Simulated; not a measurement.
# ThSi (CsCl type): equation of state

Aim: the bulk modulus of ThSi (CsCl type) from energies at several volumes around the relaxed one. The cell was built by placing the elements on the sites of a structure type; the runs don't test whether it is the stable form.

Computed with an electronic-structure code (DFT r²SCAN, scalar-relativistic, plane waves, PAW, unless a step's input says otherwise).

## Step 1: Starting point

Symmetry: Pm-3m, No. 221, cubic system. The conventional cell has a = 3.638 Å, b = 3.638 Å, c = 3.638 Å, α = 90.00°, β = 90.00°, γ = 90.00°. Th (site symmetry m-3m) has 8 Si at 3.15 Å as nearest neighbours. Around Si (site symmetry m-3m) lie 8 Th at 3.15 Å.

As a file:

```
CELL_PARAMETERS angstrom
3.63793 0.00000 0.00000
0.00000 3.63793 0.00000
0.00000 0.00000 3.63793
ATOMIC_POSITIONS crystal
Th 0.00000 0.00000 0.00000
Si 0.50000 0.50000 0.50000
```

This cell comes from an earlier session at r²SCAN: 24.073 Å³/atom at -0.03 GPa, on a 10×10×10 mesh.

Volume factors to run: 0.980, 1.020, 0.960, 1.040, 1.070.

## Step 2: At 0.980 of the relaxed volume

The input, input.yaml:

```yaml
crystal:
  lattice:
    - [3.6135132192, 0.0, 0.0]
    - [0.0, 3.6135132192, 0.0]
    - [0.0, 0.0, 3.6135132192]
  atoms:
    - { symbol: Th, position: [0.0, 0.0, 0.0] }
    - { symbol: Si, position: [0.5, 0.5, 0.5] }
basis:
  ecutwfc: 500
  ecutrho_ratio: 4
kpoints:
  mp_grid: { grid: [10, 10, 10] }
hamiltonian:
  xc: r2scan
scf:
  occupations: { method: gaussian, width: 0.05 }
output:
  forces: true
  stress: true
  eigenvalues: true
```

The run is started by

```sh
dft run input.yaml --threads 2 --pin off --max-ram 3072MiB --backend cpu --events-out ev --progress --plain --runs-dir out
```

The program printed (excerpt; [...] marks lines left out):

```text
Warning: RAYON_NUM_THREADS=2 ignored (pool sized by the plan → 2); use --threads N
[...]
Pseudopotentials: kind: paw
Pseudopotential: Th, paw, valence charge 12, recommended cutoff 500 eV (meta_gga), Th.paw
Pseudopotential: Si, paw, valence charge 4, recommended cutoff 500 eV (meta_gga), Si.paw
Functional definition: r2SCAN
[...]
Crystal: 2 atoms, lattice volume = 47.183 Å³
Basis set: ecut = 500 eV, 1213 PW (Γ), exchange–correlation on 108×108×108 points (64 copies of the dense FFT grid, shifted against one another)
Bands: 12, of which v1, the nominal top of the filled ones, is band 8 counted from 1 (7 counted from 0)
Symmetry: 48 space group operations
Space group: Pm-3m (ITA 221), of the structure as read, at distance tolerance 3.6e-5 Å
k-points: 56 of 1000
[...]
SCF iter   1: F=—  HF=-13884.281355 eV  |F-HF|=—  |Δ(HF+E_count)|=         —  Δρ=6.56e-3  dr2=3.11e-2  dr2_τ=8.46e-3  ethr=1.77e-3  ⟨swp⟩=4.9  Hψ=3733  notcnv=0
[...]
SCF iter   7: F=-13884.354284 eV  HF=-13884.354284 eV  |F-HF|=1.69e-8  |Δ(HF+E_count)|=   8.79e-8  Δρ=6.25e-6  dr2=3.95e-8  dr2_τ=2.50e-10  ethr=6.25e-10  ⟨swp⟩=6.7  Hψ=3482  notcnv=0
[...]
SCF converged after 7 iterations
Free energy (F): -13884.354284 eV
[...]
E sigma→0 (E₀):  -13884.352466 eV
Entropy (-TS):   -0.003636 eV (-1.818 meV/atom)
Fermi energy:    13.740597 eV
[...]
--- Forces (eV/Å), atoms counted from 1 ---
  atom   1  Th    -0.00000000     0.00000000     0.00000000
  atom   2  Si    -0.00000000     0.00000000     0.00000000
[...]
--- Stress (GPa, compression-positive) ---
        1.829216       0.000000       0.000000
        0.000000       1.829216       0.000000
        0.000000       0.000000       1.829216
  P = ⅓ Tr σ = 1.8292 GPa (18.292 kbar)
--- Band table (eV; the first three rows and the last of 56) ---
  k-point 0: bands = ["-26.8096", "-3.9291", "-3.9291", "-3.9291", "4.0899", "12.0279", "12.0279", "14.4412", "14.4412", "14.4412", "16.1644", "16.1644"]
[...]
```

It took 3.4 s on 2 threads of Arm Neoverse V1, shared host; peak memory 0.43 GiB.

Result: volume 23.592 Å³/atom, pressure 1.83 GPa, no gap.

## Step 3: Scaling the volume by 1.020

Edit input.yaml of step 2 so:

```diff
@@ -2,5 +2,5 @@
   lattice:
-    - [3.6135132192, 0.0, 0.0]
-    - [0.0, 3.6135132192, 0.0]
-    - [0.0, 0.0, 3.6135132192]
+    - [3.6620225408, 0.0, 0.0]
+    - [0.0, 3.6620225408, 0.0]
+    - [0.0, 0.0, 3.6620225408]
   atoms:
```

The run is started by

```sh
dft run input.yaml --threads 2 --pin off --max-ram 3072MiB --backend cpu --events-out ev --progress --plain --runs-dir out
```

The program printed (excerpt; [...] marks lines left out):

```text
Warning: RAYON_NUM_THREADS=2 ignored (pool sized by the plan → 2); use --threads N
[...]
[... 4 set-up lines as earlier in the session ...]
[...]
Crystal: 2 atoms, lattice volume = 49.109 Å³
Basis set: ecut = 500 eV, 1237 PW (Γ), exchange–correlation on 108×108×108 points (64 copies of the dense FFT grid, shifted against one another)
Bands: 12, of which v1, the nominal top of the filled ones, is band 8 counted from 1 (7 counted from 0)
[... 1 set-up line as earlier in the session ...]
Space group: Pm-3m (ITA 221), of the structure as read, at distance tolerance 3.7e-5 Å
k-points: 56 of 1000
[...]
SCF iter   1: F=—  HF=-13884.288026 eV  |F-HF|=—  |Δ(HF+E_count)|=         —  Δρ=6.41e-3  dr2=3.30e-2  dr2_τ=7.60e-3  ethr=1.77e-3  ⟨swp⟩=4.8  Hψ=3713  notcnv=0
[...]
SCF iter   8: F=-13884.354214 eV  HF=-13884.354214 eV  |F-HF|=2.29e-9  |Δ(HF+E_count)|=   2.54e-8  Δρ=3.10e-6  dr2=9.33e-9  dr2_τ=4.48e-11  ethr=3.57e-10  ⟨swp⟩=2.9  Hψ=2459  notcnv=0
[...]
SCF converged after 8 iterations
Free energy (F): -13884.354214 eV
[...]
E sigma→0 (E₀):  -13884.352515 eV
Entropy (-TS):   -0.003398 eV (-1.699 meV/atom)
Fermi energy:    13.132106 eV
[...]
--- Forces (eV/Å), atoms counted from 1 ---
  atom   1  Th    -0.00000000     0.00000000    -0.00000000
  atom   2  Si    -0.00000000     0.00000000     0.00000000
[...]
--- Stress (GPa, compression-positive) ---
       -1.732961       0.000000       0.000000
        0.000000      -1.732961       0.000000
        0.000000       0.000000      -1.732961
  P = ⅓ Tr σ = -1.7330 GPa (-17.330 kbar)
--- Band table (eV; the first three rows and the last of 56) ---
  k-point 0: bands = ["-27.5449", "-4.6775", "-4.6775", "-4.6775", "3.6306", "11.5344", "11.5344", "13.7756", "13.7756", "13.7756", "15.4583", "15.4583"]
[...]
```

Wall time 3.9 s (2 threads of Arm Neoverse V1, shared host); peak memory 0.43 GiB.

This gives: volume 24.555 Å³/atom, pressure -1.73 GPa, no gap.

## Step 4: Scaling the volume by 0.960

Edit input.yaml of step 3 so:

```diff
@@ -2,5 +2,5 @@
   lattice:
-    - [3.6620225408, 0.0, 0.0]
-    - [0.0, 3.6620225408, 0.0]
-    - [0.0, 0.0, 3.6620225408]
+    - [3.5887623519, 0.0, 0.0]
+    - [0.0, 3.5887623519, 0.0]
+    - [0.0, 0.0, 3.5887623519]
   atoms:
```

The run is started by

```sh
dft run input.yaml --threads 2 --pin off --max-ram 3072MiB --backend cpu --events-out ev --progress --plain --runs-dir out
```

The program printed (excerpt; [...] marks lines left out):

```text
Warning: RAYON_NUM_THREADS=2 ignored (pool sized by the plan → 2); use --threads N
[...]
[... 4 set-up lines as earlier in the session ...]
[...]
Crystal: 2 atoms, lattice volume = 46.220 Å³
Basis set: ecut = 500 eV, 1189 PW (Γ), exchange–correlation on 108×108×108 points (64 copies of the dense FFT grid, shifted against one another)
Bands: 12, of which v1, the nominal top of the filled ones, is band 8 counted from 1 (7 counted from 0)
[... 2 set-up lines as earlier in the session ...]
k-points: 56 of 1000
[...]
SCF iter   1: F=—  HF=-13884.261003 eV  |F-HF|=—  |Δ(HF+E_count)|=         —  Δρ=6.70e-3  dr2=3.08e-2  dr2_τ=9.02e-3  ethr=1.77e-3  ⟨swp⟩=4.9  Hψ=3754  notcnv=0
[...]
SCF iter   7: F=-13884.337264 eV  HF=-13884.337264 eV  |F-HF|=1.08e-8  |Δ(HF+E_count)|=   7.43e-8  Δρ=5.26e-6  dr2=2.65e-8  dr2_τ=2.02e-10  ethr=6.25e-10  ⟨swp⟩=6.4  Hψ=3426  notcnv=0
[...]
SCF converged after 7 iterations
Free energy (F): -13884.337264 eV
[...]
E sigma→0 (E₀):  -13884.335426 eV
Entropy (-TS):   -0.003675 eV (-1.838 meV/atom)
Fermi energy:    14.063374 eV
[...]
--- Forces (eV/Å), atoms counted from 1 ---
  atom   1  Th    -0.00000000     0.00000000     0.00000000
  atom   2  Si    -0.00000000     0.00000000     0.00000000
[...]
--- Stress (GPa, compression-positive) ---
        3.867167      -0.000000       0.000000
       -0.000000       3.867167       0.000000
        0.000000       0.000000       3.867167
  P = ⅓ Tr σ = 3.8672 GPa (38.672 kbar)
--- Band table (eV; the first three rows and the last of 56) ---
  k-point 0: bands = ["-26.4249", "-3.5361", "-3.5361", "-3.5361", "4.3361", "12.2878", "12.2878", "14.7945", "14.7945", "14.7945", "16.5348", "16.5348"]
[...]
```

It took 3.4 s on 2 threads of Arm Neoverse V1, shared host; peak memory 0.43 GiB.

Result: volume 23.110 Å³/atom, pressure 3.87 GPa, metallic.

## Step 5: Volume × 1.040

Edit input.yaml of step 4 so:

```diff
@@ -2,5 +2,5 @@
   lattice:
-    - [3.5887623519, 0.0, 0.0]
-    - [0.0, 3.5887623519, 0.0]
-    - [0.0, 0.0, 3.5887623519]
+    - [3.6858025742, 0.0, 0.0]
+    - [0.0, 3.6858025742, 0.0]
+    - [0.0, 0.0, 3.6858025742]
   atoms:
@@ -21 +21,5 @@
   eigenvalues: true
+  write_density: true
+  write_potential: true
+  elf: true
+  volumetric_format: npy
```

The run is started by

```sh
dft run input.yaml --threads 2 --pin off --max-ram 3072MiB --backend cpu --events-out ev --progress --plain --runs-dir out
```

The program printed (excerpt; [...] marks lines left out):

```text
Warning: RAYON_NUM_THREADS=2 ignored (pool sized by the plan → 2); use --threads N
[...]
[... 4 set-up lines as earlier in the session ...]
[...]
Crystal: 2 atoms, lattice volume = 50.072 Å³
Basis set: ecut = 500 eV, 1309 PW (Γ), exchange–correlation on 108×108×108 points (64 copies of the dense FFT grid, shifted against one another)
Bands: 12, of which v1, the nominal top of the filled ones, is band 8 counted from 1 (7 counted from 0)
[... 2 set-up lines as earlier in the session ...]
k-points: 56 of 1000
[...]
SCF iter   1: F=—  HF=-13884.276309 eV  |F-HF|=—  |Δ(HF+E_count)|=         —  Δρ=6.39e-3  dr2=3.47e-2  dr2_τ=7.28e-3  ethr=1.77e-3  ⟨swp⟩=4.6  Hψ=3678  notcnv=0
[...]
SCF iter   8: F=-13884.339056 eV  HF=-13884.339056 eV  |F-HF|=5.33e-9  |Δ(HF+E_count)|=   3.85e-8  Δρ=4.18e-6  dr2=1.80e-8  dr2_τ=9.29e-11  ethr=6.25e-10  ⟨swp⟩=9.5  Hψ=4518  notcnv=0
[...]
SCF converged after 8 iterations
Free energy (F): -13884.339056 eV
[...]
E sigma→0 (E₀):  -13884.337435 eV
Entropy (-TS):   -0.003242 eV (-1.621 meV/atom)
Fermi energy:    12.845587 eV
[...]
--- Forces (eV/Å), atoms counted from 1 ---
  atom   1  Th    -0.00000000     0.00000000     0.00000000
  atom   2  Si     0.00000000    -0.00000000     0.00000000
[...]
--- Stress (GPa, compression-positive) ---
       -3.286452       0.000000       0.000000
        0.000000      -3.286452       0.000000
        0.000000       0.000000      -3.286452
  P = ⅓ Tr σ = -3.2865 GPa (-32.865 kbar)
--- Band table (eV; the first three rows and the last of 56) ---
  k-point 0: bands = ["-27.8961", "-5.0341", "-5.0341", "-5.0341", "3.4160", "11.2997", "11.2997", "13.4616", "13.4616", "13.4616", "15.1215", "15.1215"]
[...]
```

Run time: 4.5 s. Hardware: 2 threads of Arm Neoverse V1, shared host; peak memory 0.43 GiB.

Result: volume 25.036 Å³/atom, pressure -3.29 GPa, metallic.

Density in the ac plane at y = 0.000 (fractional), which holds Th.

Ten even steps from '0' (0.11 e/Å³) to '9' (1.54 e/Å³):
```
345899631000000013699854
568998531000000013589986
999986421000000012468999
998764210000000001246789
765432100000000000123456
333211000000000000011233
111000000000000000000011
000000000000000000000000
000000000000000000000000
000000000000000000000000
000000000000000000000000
000000000000000000000000
111000000000000000000011
333211000000000000011233
765432100000000000123456
998764210000000001246789
999986421000000012468999
568998531000000013589986
345899631000000013699854
335799742000000024799753
```
Columns run along a and rows up along c, over one cell in 24 and 20 even steps from the bottom left corner. Atoms in the plane (fractional): Th at (0.00, 0.00).

ELF in the same plane.

Values, 12 rows by 12 columns:
```
0.10 0.31 0.77 0.76 0.40 0.13 0.12 0.13 0.40 0.76 0.77 0.31
0.71 0.77 0.78 0.59 0.24 0.13 0.15 0.13 0.24 0.59 0.78 0.77
0.81 0.76 0.59 0.30 0.15 0.17 0.22 0.17 0.15 0.30 0.59 0.76
0.47 0.40 0.24 0.15 0.17 0.25 0.29 0.25 0.17 0.15 0.24 0.40
0.14 0.13 0.13 0.17 0.25 0.32 0.34 0.32 0.25 0.17 0.13 0.13
0.11 0.12 0.15 0.22 0.29 0.34 0.35 0.34 0.29 0.22 0.15 0.12
0.14 0.13 0.13 0.17 0.25 0.32 0.34 0.32 0.25 0.17 0.13 0.13
0.47 0.40 0.24 0.15 0.17 0.25 0.29 0.25 0.17 0.15 0.24 0.40
0.81 0.76 0.59 0.30 0.15 0.17 0.22 0.17 0.15 0.30 0.59 0.76
0.71 0.77 0.78 0.59 0.24 0.13 0.15 0.13 0.24 0.59 0.78 0.77
0.10 0.31 0.77 0.76 0.40 0.13 0.12 0.13 0.40 0.76 0.77 0.31
0.03 0.10 0.71 0.81 0.47 0.14 0.11 0.14 0.47 0.81 0.71 0.10
```
Columns run along a and rows up along c, over one cell in 12 and 12 even steps from the bottom left corner. Atoms in the plane (fractional): Th at (0.00, 0.00).

Both are smooth PAW fields of the valence electrons: close to the nuclei they are not physical.

Outside the cores ELF peaks at 0.78 in the shell around Si, 1.0 Å from Si.

ELF in the plane through atom 1 (Th) and two of its nearest Si neighbours, 7.2 Å on a side, that atom in the middle and its first bond to the right.

Ten even steps from '0' (0.01 ) to '9' (0.83 ):
```
2389978972258986689862279
2597102894269854448963489
2598102894269844448962488
2379989972258986689862269
2136888621246899998642125
4432222111112346665444432
8887542111345432233567887
9889975225999985224789889
5446985248952598425896445
4654896259700079526984564
5446985248952598425896445
9889874225899995225799889
7887653322345431112457888
2344445666432111112222344
5212468999986421268886312
9622689866898522799899732
8842698444489624982018952
9843698444589624982017952
9722689866898522798799832
```
Atoms in the plane (Å from the middle): Si (1.1, 3.0), Si (3.2, 0.0), Si (-3.2, 0.0), Si (-1.1, -3.0), Th (-2.1, 3.0), Th (0.0, 0.0), Th (2.1, -3.0).

## Step 6: Scaling the volume by 1.070

The input, input.yaml:

```yaml
crystal:
  lattice:
    - [3.7209075687, 0.0, 0.0]
    - [0.0, 3.7209075687, 0.0]
    - [0.0, 0.0, 3.7209075687]
  atoms:
    - { symbol: Th, position: [0.0, 0.0, 0.0] }
    - { symbol: Si, position: [0.5, 0.5, 0.5] }
basis:
  ecutwfc: 500
  ecutrho_ratio: 4
kpoints:
  mp_grid: { grid: [10, 10, 10] }
hamiltonian:
  xc: r2scan
scf:
  occupations: { method: gaussian, width: 0.05 }
output:
  forces: true
  stress: true
  eigenvalues: true
```

The run is started by

```sh
dft run input.yaml --threads 2 --pin off --max-ram 3072MiB --backend cpu --events-out ev --progress --plain --runs-dir out
```

The program printed (excerpt; [...] marks lines left out):

```text
Warning: RAYON_NUM_THREADS=2 ignored (pool sized by the plan → 2); use --threads N
[...]
[... 4 set-up lines as earlier in the session ...]
[...]
Crystal: 2 atoms, lattice volume = 51.517 Å³
Basis set: ecut = 500 eV, 1357 PW (Γ), exchange–correlation on 120×120×120 points (64 copies of the dense FFT grid, shifted against one another)
Bands: 12, of which v1, the nominal top of the filled ones, is band 8 counted from 1 (7 counted from 0)
[... 2 set-up lines as earlier in the session ...]
k-points: 56 of 1000
[...]
SCF iter   1: F=—  HF=-13884.242351 eV  |F-HF|=—  |Δ(HF+E_count)|=         —  Δρ=6.43e-3  dr2=3.81e-2  dr2_τ=6.92e-3  ethr=1.77e-3  ⟨swp⟩=4.7  Hψ=3676  notcnv=0
[...]
SCF iter   8: F=-13884.299824 eV  HF=-13884.299824 eV  |F-HF|=1.13e-8  |Δ(HF+E_count)|=   4.91e-8  Δρ=5.62e-6  dr2=3.44e-8  dr2_τ=1.38e-10  ethr=6.25e-10  ⟨swp⟩=6.0  Hψ=3225  notcnv=0
[...]
SCF converged after 8 iterations
Free energy (F): -13884.299824 eV
[...]
E sigma→0 (E₀):  -13884.298332 eV
Entropy (-TS):   -0.002984 eV (-1.492 meV/atom)
Fermi energy:    12.436480 eV
[...]
--- Forces (eV/Å), atoms counted from 1 ---
  atom   1  Th     0.00000000     0.00000000     0.00000000
  atom   2  Si    -0.00000000    -0.00000000     0.00000000
[...]
--- Stress (GPa, compression-positive) ---
       -5.370835       0.000000       0.000000
        0.000000      -5.370835       0.000000
        0.000000       0.000000      -5.370835
  P = ⅓ Tr σ = -5.3708 GPa (-53.708 kbar)
--- Band table (eV; the first three rows and the last of 56) ---
  k-point 0: bands = ["-28.4035", "-5.5480", "-5.5480", "-5.5480", "3.1106", "10.9616", "10.9616", "13.0120", "13.0120", "13.0120", "14.6355", "14.6355"]
[...]
```

Wall time 3.8 s (2 threads of Arm Neoverse V1, shared host); peak memory 0.47 GiB.

Result: volume 25.758 Å³/atom, pressure -5.37 GPa, no gap.

## Step 7: Energy and pressure against volume

Energies have the smearing extrapolated to zero and count from the lowest point.

```
volume (Å³/atom)  energy (meV/atom)  pressure (GPa)  gap (eV)
          23.110              11.20            3.87     metal
          23.592               2.68            1.83     metal
          24.073               0.00           -0.03     metal
          24.555               2.66           -1.73     metal
          25.036              10.20           -3.29     metal
          25.758              29.75           -5.37     metal
```

volume (Å³/atom), energy (meV/atom) and a bar:
```
    23.11       11.2 ###########
    23.59        2.7 ###
    24.07        0.0 
    24.55        2.7 ###
    25.04       10.2 ##########
    25.76       29.7 ##############################
```

## Step 8: Results

| quantity | value |
| --- | --- |
| V0 | 24.067 Å³/atom |
| B0 | 89 GPa |
| B0′ | 3.5 |
| scatter of the fit | 0.001 meV/atom |

In words: The fitted minimum lies at 24.07 Å³/atom, and the bulk modulus is 89 GPa. One per cent of compression takes about 0.89 GPa. These are values at 0 K without zero-point motion. No spin–orbit coupling, a notable omission for heavy elements. A separate test found that a distortion of this cell lowers its energy, so it is no minimum.
